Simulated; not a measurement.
## Structure optimisation: gallium, dhcp

Method: DFT, PBEsol, plane waves (420 eV) with PAW, scalar-relativistic. The PAW files were generated under PBE, with cores re-solved for the functional.

k-point mesh 12×12×4, Fermi-Dirac smearing 0.1 eV, no spin polarisation. Cell and atoms relax.

Starting structure:

```
Ga
1.0
     3.02612    0.00000    0.00000
    -1.51306    2.62070    0.00000
     0.00000    0.00000    9.88330
Ga
4
Direct
  0.00000 0.00000 0.00000
  0.00000 0.00000 0.50000
  0.33333 0.66667 0.25000
  0.66667 0.33333 0.75000
```

Q: What cell does the relaxation end in?

A: P6_3/mmc with a = 2.933 Å, c = 9.531 Å (c/a = 3.250); 17.75 Å³ per atom against 19.59 at the start (-9.4 %).

Q: How much energy does the relaxation gain?

A: 29.4 meV per atom.

Path of the relaxation (the plane waves are chosen anew near the end, which can shift the energy a little):

| step | E − E(final) (meV/atom) | V (Å³/atom) | P (GPa) | max force (eV/Å) |
| --- | --- | --- | --- | --- |
| 0 | 29.38 | 19.595 | -4.66 | 0.000 |
| 1 | -0.15 | 17.566 | 0.65 | 0.000 |
| 2 | -0.47 | 17.792 | -0.13 | 0.000 |
| 3 | -0.50 | 17.759 | -0.02 | 0.000 |
| 4 | -0.51 | 17.751 | 0.00 | 0.000 |
| 5 | 0.00 | 17.751 | 0.01 | 0.000 |

The PBEsol relaxation behind this (4 atoms in its input) took 22 s of wall time on 2 threads (processor not recorded). The program was a development build.
